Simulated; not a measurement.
# YSe: the cost of one run

Program: an electronic-structure code. Level of theory: DFT, PBE, all-electron LAPW, scalar-relativistic. These are calculated values, not measurements.

2 further runs of the same task are left out: 2 that didn't finish.

## (1) Starting point

The structure is cubic, space group Fm-3m (No. 225). Conventional cell: a = 5.703 Å, b = 5.703 Å, c = 5.703 Å, α = 90.00°, β = 90.00°, γ = 90.00°. Y (site symmetry m-3m) has 6 Se at 2.85 Å as nearest neighbours. Se (site symmetry m-3m) is surrounded by 6 Y at 2.85 Å.

As a file:

```xyz
2
Lattice="0.0000 2.8515 2.8515 2.8515 0.0000 2.8515 2.8515 2.8515 0.0000" Properties=species:S:1:pos:R:3 pbc="T T T"
Y     2.8515    2.8515    2.8515
Se    0.0000    0.0000    0.0000
```

Whether this phase is the stable one at these pressures isn't tested.

Atoms are numbered in the order of the input: Y1, Se2.

## (2) The reference volume, LAPW

Contents of input.yaml:

```yaml
crystal:
  lattice:
    - [0.0, 2.8515, 2.8515]
    - [2.8515, 0.0, 2.8515]
    - [2.8515, 2.8515, 0.0]
  atoms:
    - { symbol: "Y", position: [0.5, 0.5, 0.5] }
    - { symbol: Se, position: [0.0, 0.0, 0.0] }
kpoints:
  mp_grid: { grid: [9, 9, 9] }
  band_path:
    path:
      - [0.0, 0.0, 0.0]
      - [0.5, 0.0, 0.5]
      - [0.625, 0.25, 0.625]
      - [0.375, 0.375, 0.75]
      - [0.0, 0.0, 0.0]
      - [0.5, 0.5, 0.5]
      - [0.5, 0.25, 0.75]
      - [0.5, 0.0, 0.5]
    npoints: 14
scf:
  occupations: { method: fermi_dirac, width: 0.03 }
hamiltonian:
  xc: pbe
  pseudopotentials: { kind: all_electron, lapw: { basis_error: 0.001 } }
output:
  forces: true
  stress: true
  eigenvalues: true
  populations: true
```

On the command line:

```sh
> dft run input.yaml --threads 1 --pin off --max-ram 2048MiB --backend cpu --events-out ev --progress --plain --runs-dir out
```

What time and memory should one allow on 1 thread of Intel Xeon 6975P-C (Granite Rapids), shared host?

About 8 s, with a peak of 0.31 GiB.
